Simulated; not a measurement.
Input

```yaml
crystal:
  lattice:
    - [2.4716546792, 0.0, 0.0]
    - [-1.2358273396, 2.1405157416, 0.0]
    - [0.0, 0.0, 8.0900404606]
  atoms:
    - { symbol: Ni, position: [0.0, 0.0, 1.0], spin: -0.696 }
    - { symbol: Ni, position: [0.0, 0.0, 0.5], spin: -0.696 }
    - { symbol: Ni, position: [0.3333333333, 0.6666666667, 0.25], spin: -0.705 }
    - { symbol: Ni, position: [0.6666666667, 0.3333333333, 0.75], spin: -0.705 }
hamiltonian:
  xc: revpbe
  pseudopotentials:
    kind: paw
    paw:
      Ni: "pseudopotentials/Ni.paw"
basis:
  ecutwfc: 420
  fft_grid_basis: typed
kpoints:
  mp_grid: { grid: [16, 16, 5], shift: [0, 0, 0] }
magnetization:
  spin_polarized: true
scf:
  occupations: { method: fermi_dirac, width: 0.05 }
  lower_state_search: "off"
output:
  stress: true
  write_density: true
  write_potential: true
  elf: true
  volumetric_format: npy
```

and its output:

```
Engine: dft, aarch64-unknown-linux-gnu
Pseudopotentials: kind: paw
Pseudopotential: Ni, paw, valence charge 18, recommended cutoff 420 eV (normal) 
Functional definition: revPBE
  parameter kappa = 1.245
  parameter beta = 0.06672455060314922
  exchange = pbe_x(kappa = kappa, mu = beta*pi^2/3)
  correlation = pbe_c(beta = beta)
Crystal: 4 atoms, lattice volume = 42.801 Å³
Basis set: ecut = 420 eV, 813 PW (Γ)
Bands: 45, of which v1, the nominal top of the filled ones, is band 36 counted from 1 (35 counted from 0)
Symmetry: 24 space group operations
Space group: P63/mmc (ITA 194), of the structure as read, at distance tolerance 3.5e-5 Å
Magnetic group: BNS 194.263 (UNI 1493), of the structure as read, at distance tolerance 3.5e-5 Å
k-points: 90 of 1280
Non-local potential: Ni, projectors of the file, l = 0: 3, l = 1: 2, l = 2: 3, l = 3: 1
PAW form: soft (Blöchl's): semilocal exchange-correlation on the pseudo side does not see the compensation charge
PAW frozen core: Ni, regenerated for the run's functional, and the local potential with it (the file was generated under x = pbe(κ = 0.804, μ = 0.2195149727645171), c = pbe(β = 0.06672455060314922))
PAW one-centre angular grid: Ni, 590 points (default); XC on 64 Gauss nodes
Initial density: superposition of atomic densities (chi_scale 0.1, normalization cell)
Starting moments: Σ|m| = 2.802 μB on 4 of 4 sites
Initial wavefunctions: pseudopotential atomic-orbital guess
Functional: x = revpbe(κ = 1.245, μ = 0.2195149727645171), c = pbe(β = 0.06672455060314922)
iter 1 solved again at ethr=3.65e-4 eV; its pass at ethr=3.10e-3 eV (dr2=2.63e-1 eV) is discarded
SCF iter   1: F=—  HF=-23373.050624 eV  |F-HF|=—  |Δ(HF+E_count)|=         —  Δρ=2.39e-2 (↑1.74e-2 ↓2.39e-2)  dr2=2.61e-1  dr2_m=2.91e-2  M=-2.395 μB ∫|m|=2.509 μB  β_m=0.30  ethr=3.65e-4  ⟨swp⟩=1.7  Hψ=36153  notcnv=0
spin=Collinear: Kerker preconditioning applied to the charge; magnetization (m = ρ↑ − ρ↓) channel mixes plain (no charge-response kernel on spin).
SCF iter   2: F=—  HF=-23373.075163 eV  |F-HF|=—  |Δ(HF+E_count)|=   2.45e-2  Δρ=1.40e-2 (↑1.02e-2 ↓1.40e-2)  dr2=6.16e-2  dr2_m=2.27e-2  M=-2.408 μB ∫|m|=2.568 μB  β_m=0.30  ethr=3.63e-4  ⟨swp⟩=2.6  Hψ=12718  notcnv=0
SCF iter   3: F=—  HF=-23373.097350 eV  |F-HF|=—  |Δ(HF+E_count)|=   2.22e-2  Δρ=1.62e-2 (↑1.62e-2 ↓1.12e-2)  dr2=1.67e-1  dr2_m=2.54e-2  M=-2.407 μB ∫|m|=2.606 μB  β_m=0.30  ethr=8.56e-5  ⟨swp⟩=2.7  Hψ=12883  notcnv=0
SCF iter   4: F=—  HF=-23373.102348 eV  |F-HF|=—  |Δ(HF+E_count)|=   5.00e-3  Δρ=8.45e-3 (↑5.50e-3 ↓8.45e-3)  dr2=1.47e-2  dr2_m=1.24e-2  M=-2.409 μB ∫|m|=2.641 μB  β_m=0.30  ethr=8.56e-5  ⟨swp⟩=2.0  Hψ=9480  notcnv=0  defer=8
...
iter 16 did not close the SCF: its close was put off for a magnetic moment that had not settled (scf_convergence_deferred on its scf_iter line)
SCF iter  16: F=-23373.116164 eV  HF=-23373.116164 eV  |F-HF|=4.07e-8  |Δ(HF+E_count)|=   3.18e-8  Δρ=1.45e-5 (↑1.45e-5 ↓4.06e-6)  dr2=7.53e-8  dr2_m=1.40e-8  M=-2.468 μB ∫|m|=2.850 μB  β_m=0.89  ethr=1.39e-10  ⟨swp⟩=9.0  Hψ=53812  notcnv=0
SCF iter  17: F=-23373.116164 eV  HF=-23373.116164 eV  |F-HF|=2.22e-8  |Δ(HF+E_count)|=   1.91e-8  Δρ=6.78e-6 (↑6.78e-6 ↓3.97e-6)  dr2=2.37e-8  dr2_m=1.43e-9  M=-2.468 μB ∫|m|=2.850 μB  ethr=1.05e-10  ⟨swp⟩=5.9  Hψ=44109  notcnv=0
SCF 1 converged in 17 iterations: F = -23373.116164 eV  dr2 = 2.37e-8
SCF converged after 17 iterations
Magnetization: -2.4681 μB (34.7659 up, 37.2341 down)
Absolute magnetization: 2.8528 μB (∫|ρ↑−ρ↓|, with the PAW one-centre terms)
Spin contamination: 0.0292 ħ² per cell (⟨S²⟩ above its minimum at these occupations)
Per-site moments (μB) at R_I (Å): [(-0.6503000437523323, 1.0195575551771738), (-0.6503000437523326, 1.0195575551771738), (-0.6647739590803302, 1.0195575551771738), (-0.6647739590803307, 1.0195575551771738)]
Free energy (F): -23373.116164 eV
Harris-Foulkes:  -23373.116164 eV  (|F-HF|=2.22e-8)
Internal energy: -23373.056688 eV  (E = F + TS)
E sigma→0 (E₀):  -23373.086426 eV
Entropy (-TS):   -0.059476 eV (-14.869 meV/atom)
Fermi energy:    18.685935 eV
--- Per-component energies (eV) ---
  E_band       = -1106.277730
  E_kinetic    = 1129.186843
  E_local      = -13640.820151  (includes V_loc(G=0)·N_el)
  E_nonlocal   = 2541.567593
  E_hartree    = 5700.226226
  E_xc         = -339.855120
  E_vxc        = -437.950698  (∫ρ·V_xc dr)
  E_paw        = -6533.266530  (= ΣΔE_a)
  E_vpaw       = -2098.739047  (= ΣTr[D̂ρ^β])
  E_aug_tail   = 0.002175  (compensation charges beyond the density's cutoff)
  E_ewald      = -12229.971797
  E_core_change = -0.125928  (= ΣΔE_core)
  E_smearing   = -0.059476  (= −TS)
  E_closure    = -0.000000  (closes the sum)
  Σ components = -23373.116164   (vs F -23373.116164, Δ=0.00e0)
--- Stress (GPa, compression-positive) ---
        7.791719       0.000000       0.000000
        0.000000       7.791719       0.000000
        0.000000       0.000000       8.339991
  P = ⅓ Tr σ = 7.9745 GPa (79.745 kbar)
--- Band table (eV; the first three rows and the last of 180) ---
  k-point 0 ↑: bands = ["-84.2941", "-84.2799", "-84.2704", "-84.2562", "-44.7350", "-44.6244", "-44.6080", "-44.5428", "-44.5428", "-44.5284", "-44.5284", "-44.5228", "-44.5228", "-44.5083", "-44.5083", "-44.4959", "9.3782", "11.6595", "11.6610", "14.0968", "16.4853", "16.4869", "16.8302", "16.8302", "16.8845", "16.8845", "16.9202", "17.1076", "17.1076", "17.1863", "17.1863", "17.7836", "17.7836", "18.1193", "18.1193", "18.1383", "18.3828", "18.3828", "18.7756", "18.7756", "24.7992", "33.2460", "33.2485", "40.8090", "41.4469"]
  k-point 1 ↑: bands = ["-84.2933", "-84.2826", "-84.2678", "-84.2571", "-44.7293", "-44.6539", "-44.5784", "-44.5420", "-44.5420", "-44.5315", "-44.5315", "-44.5196", "-44.5196", "-44.5091", "-44.5091", "-44.5018", "9.4773", "10.8922", "12.4824", "14.0231", "16.4985", "16.5744", "16.8472", "16.8472", "16.8918", "16.9012", "16.9012", "17.0810", "17.0810", "17.1563", "17.1563", "17.8199", "17.8199", "17.8261", "18.0816", "18.0816", "18.4366", "18.4366", "18.7460", "18.7460", "25.3664", "30.8856", "35.7219", "40.8670", "41.3430"]
  k-point 2 ↑: bands = ["-84.2908", "-84.2870", "-84.2634", "-84.2596", "-44.7126", "-44.6865", "-44.5454", "-44.5396", "-44.5396", "-44.5360", "-44.5360", "-44.5189", "-44.5152", "-44.5152", "-44.5115", "-44.5115", "9.7713", "10.2498", "13.2323", "13.7593", "16.6966", "16.7120", "16.8119", "16.8916", "16.8916", "16.9259", "16.9259", "17.0453", "17.0453", "17.0885", "17.0885", "17.2025", "17.9049", "17.9049", "18.0005", "18.0005", "18.5493", "18.5493", "18.6639", "18.6639", "26.7943", "28.7016", "38.2352", "40.5635", "41.0314"]
  k-point 89 ↓: bands = ["-85.0917", "-85.0917", "-85.0650", "-85.0650", "-45.5049", "-45.5021", "-45.4963", "-45.4877", "-45.4658", "-45.4568", "-45.4543", "-45.4436", "-45.3903", "-45.3897", "-45.3642", "-45.3551", "14.8171", "14.8286", "14.9069", "14.9100", "15.1084", "15.1501", "15.1861", "15.2453", "15.8519", "15.9355", "15.9414", "16.0016", "16.9048", "16.9258", "17.3425", "17.3746", "17.8293", "17.9016", "17.9842", "17.9870", "22.4785", "22.7696", "24.2663", "24.2922", "24.6485", "25.0347", "26.9997", "27.4171", "29.0234"]
```

Launched by

```sh
dft run input.yaml --threads 2 --pin off --max-ram 5120MiB --backend cpu --events-out ev --progress --plain --runs-dir out
```

On 2 threads of Arm Neoverse N1 (shared host) this took about 35 s of wall time and 69 s of CPU time.
